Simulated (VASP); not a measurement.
NdTe:

```
Nd Te
1.0
     0.00000    3.44499    3.44499
     3.44499    0.00000    3.44499
     3.44499    3.44499    0.00000
Nd Te
1 1
Direct
  0.00000 0.00000 0.00000
  0.25000 0.25000 0.25000
```

The cell comes from a database or a generator and needn't be the stable form of this composition.

| Property | Result |
| --- | --- |
| Program | VASP 6.6.1 |
| Task | relaxation of cell and atoms |
| Functional | BLYP |
| Potentials or basis | VASP PAW PBE potentials, release 64 (Nd, Te) |
| Cutoff | 600 eV |
| k mesh | 5 × 5 × 5 |
| Occupations | fermi-dirac, width 0.05 eV |
| Spin | collinear spin, ferromagnetic start |
| Starting moments | [3.0, 0.0] μB |

At the start: pressure 7.8 GPa; volume 40.88 Å³/atom.

**Question.** How do energy, volume and symmetry change on relaxing?

**Answer.** Over 6 steps the energy falls by 433.9 meV/atom and the volume is 51.63 Å³/atom (+26.3 %); space group F-43m (No. 216, to 0.05 Å); moment 3.99 μB per cell.

The path:
| step | energy change (eV) | largest force (eV/Å) | pressure (GPa) | volume (Å³) |
| --- | --- | --- | --- | --- |
| 1 | 0.0000 | 0.0000 | 7.76 | 81.77 |
| 2 | -0.8513 | 0.0000 | 1.15 | 98.42 |
| 3 | -0.7889 | 0.0000 | -1.94 | 115.17 |
| 4 | -0.7252 | 0.0000 | -2.39 | 119.88 |
| 5 | -0.9698 | 0.0000 | -1.42 | 112.89 |
| 6 | -0.8678 | 0.0000 | -0.02 | 103.25 |

Final structure:
```xyz
2
Lattice="0.0000 3.7235 3.7235 3.7235 0.0000 3.7235 3.7235 3.7235 0.0000" Properties=species:S:1:pos:R:3 pbc="T T T"
Nd    0.0000    0.0000    0.0000
Te    1.8618    1.8618    1.8618
```

Caveat: the magnetic or orbital state may not be the lowest; the electronic state changed during the relaxation; the volume moved by over 15 % at a fixed basis, so the end points are rough; the PAW data sets were made with another functional, which shifts forces and pressure a little; without U or exact exchange the f levels are misplaced, which can close gaps and shift moments and volumes.

The BLYP cell relaxation behind this (2 atoms in its input) took 10 min of wall time on one MPI rank of Intel Xeon Platinum 8488C (Sapphire Rapids). Launch command: `mpirun -np 1 vasp_std > vasp.out`. The host was shared, so the time is rough.
